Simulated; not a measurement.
All numbers below come from an electronic-structure code, DFT PBE, scalar-relativistic, plane waves, PAW. Cutoff 420 eV, Γ-centred meshes of about 0.25 Å⁻¹ or finer for metals and 0.3 Å⁻¹ for insulators (2π included), Gaussian smearing. No spin polarisation.

All energies are static (0 K, no zero-point motion).

Two relaxed structures of InBiO2:

A.

```cif
data_structure
_symmetry_space_group_name_H-M 'P4mm'
_symmetry_Int_Tables_number 99
_cell_length_a 3.9181
_cell_length_b 3.9181
_cell_length_c 5.0245
_cell_angle_alpha 90.000
_cell_angle_beta 90.000
_cell_angle_gamma 90.000
_cell_volume 77.13
loop_
_atom_site_label
_atom_site_type_symbol
_atom_site_symmetry_multiplicity
_atom_site_Wyckoff_symbol
_atom_site_fract_x
_atom_site_fract_y
_atom_site_fract_z
_atom_site_occupancy
In1 In 1 b 0.50000 0.50000 0.73911 1
Bi1 Bi 1 a 0.00000 0.00000 0.21719 1
O1 O 2 c 0.00000 0.50000 0.99185 1
```

B.

```cif
data_structure
_symmetry_space_group_name_H-M 'R-3m:H'
_symmetry_Int_Tables_number 166
_cell_length_a 3.3903
_cell_length_b 3.3903
_cell_length_c 20.9434
_cell_angle_alpha 90.000
_cell_angle_beta 90.000
_cell_angle_gamma 120.000
_cell_volume 208.47
loop_
_atom_site_label
_atom_site_type_symbol
_atom_site_symmetry_multiplicity
_atom_site_Wyckoff_symbol
_atom_site_fract_x
_atom_site_fract_y
_atom_site_fract_z
_atom_site_occupancy
In1 In 3 b 0.66667 0.33333 0.83333 1
Bi1 Bi 3 a 0.00000 0.00000 0.00000 1
O1 O 6 c 0.00000 0.00000 0.88554 1
```

Question: Which would you expect to be lower, and how large is the difference?

Answer: B is lower, by 149 meV/atom. A has space group P4mm (No. 99), 19.3 Å³/atom and a gap of 0.33 eV on its mesh; B has the delafossite type, space group R-3m (No. 166), 17.4 Å³/atom and no gap. Counting O atoms around Bi and In (those within 1.25 times the shortest such distance or 1.15 times the sum of covalent radii, 1.27 where that leaves under three), A has In 4, Bi 4 and B has In 6, Bi 2. Both come from trial cells of a structure search.

Weakly bound directions are ill-defined at this level, which has no dispersion term (P4mm), and this can change margins and order among such cells. These runs have no spin–orbit coupling, which can matter for Bi. Kohn–Sham gaps at this level usually fall short of measured ones. The missing spin–orbit coupling can work the other way here. Small gaps are read on the mesh alone, and bands can cross between its points. With atoms moved at random, B ended within 5 meV/atom of its own energy, in a cell of lower symmetry. Other cells relaxed within their symmetry can be saddle points.

Cost: of two of the runs behind this (PBE cell relaxation; inputs of 4 atoms), the shorter needed 39 s of wall time and the longer 72 s, on one thread of Intel Xeon 6975P-C (Granite Rapids). Launch command: `dft run input.yaml --threads 1 --pin off --max-ram 2560MiB --backend cpu --events-out ev --progress --plain --runs-dir out`. The hosts were shared, so the times are rough. The program was a development build.
